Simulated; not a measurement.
Method: DFT PBE, scalar-relativistic, plane waves, PAW. All cells share a 420 eV cutoff and Γ-centred k meshes spaced at most about 0.3 Å⁻¹ (2π included). No spin polarisation in the final relaxations.

All energies are static (0 K, no zero-point motion). All come from trial cells, and lower structures may exist.

Question: Order these relaxed structures of HfSn3Se8 by energy, lowest first, with the energy over the lowest of them.
A.

```
CELL_PARAMETERS angstrom
7.71333 0.00000 0.00000
-3.85666 6.67994 0.00000
0.00000 0.00000 6.98727
ATOMIC_POSITIONS crystal
Hf 0.00000 0.00000 0.00000
Sn 0.50000 0.50000 0.00000
Sn 0.50000 0.00000 0.00000
Sn 0.00000 0.50000 0.00000
Se 0.83607 0.67213 0.77103
Se 0.83607 0.16393 0.77103
Se 0.33333 0.66667 0.77364
Se 0.32787 0.16393 0.77103
Se 0.67213 0.83607 0.22897
Se 0.66667 0.33333 0.22636
Se 0.16393 0.83607 0.22897
Se 0.16393 0.32787 0.22897
```

B.

```
CELL_PARAMETERS angstrom
3.84648 0.00000 0.00000
-1.92324 3.33115 0.00000
0.00000 0.00000 27.99829
ATOMIC_POSITIONS crystal
Hf 0.00000 0.00000 0.00000
Sn 0.00000 0.00000 0.74999
Sn 0.00000 0.00000 0.25001
Sn 0.00000 0.00000 0.50000
Se 0.66667 0.33333 0.94486
Se 0.66667 0.33333 0.19274
Se 0.66667 0.33333 0.44273
Se 0.66667 0.33333 0.69272
Se 0.33333 0.66667 0.80726
Se 0.33333 0.66667 0.05514
Se 0.33333 0.66667 0.30728
Se 0.33333 0.66667 0.55727
```

Answer: B (0 meV/atom), A (40 meV/atom). Forms: B Hf and Sn ordered on cadmium iodide sites, P-3m1; A Hf and Sn ordered on cadmium iodide sites, P-3m1. Counting Se atoms around Hf and Sn (those within 1.25 times the shortest such distance or 1.15 times the sum of covalent radii): B has Hf 6, Sn 6; A has Hf 6, Sn 6.

Weakly bound directions are ill-defined at this level, which has no dispersion term (P-3m1 at 29.9 Å³/atom, P-3m1 at 30.0 Å³/atom), and this can change margins and order among such cells. These runs have no spin–orbit coupling, which can matter for Hf. Cells relaxed within their symmetry can be saddle points. Some structure types and database cells were kept out of the candidates from the start, so a known form may be missing.

Cost: of two of the runs behind this (PBE cell relaxation; inputs of 12 atoms), the shorter took 92 s of wall time and the longer 1.8 min, on one thread of Intel Xeon 6975P-C (Granite Rapids). Launch command: `dft run input.yaml --threads 1 --pin off --max-ram 2560MiB --backend cpu --events-out ev --progress --plain --runs-dir out`. The hosts were shared with other jobs. The program was a development build.
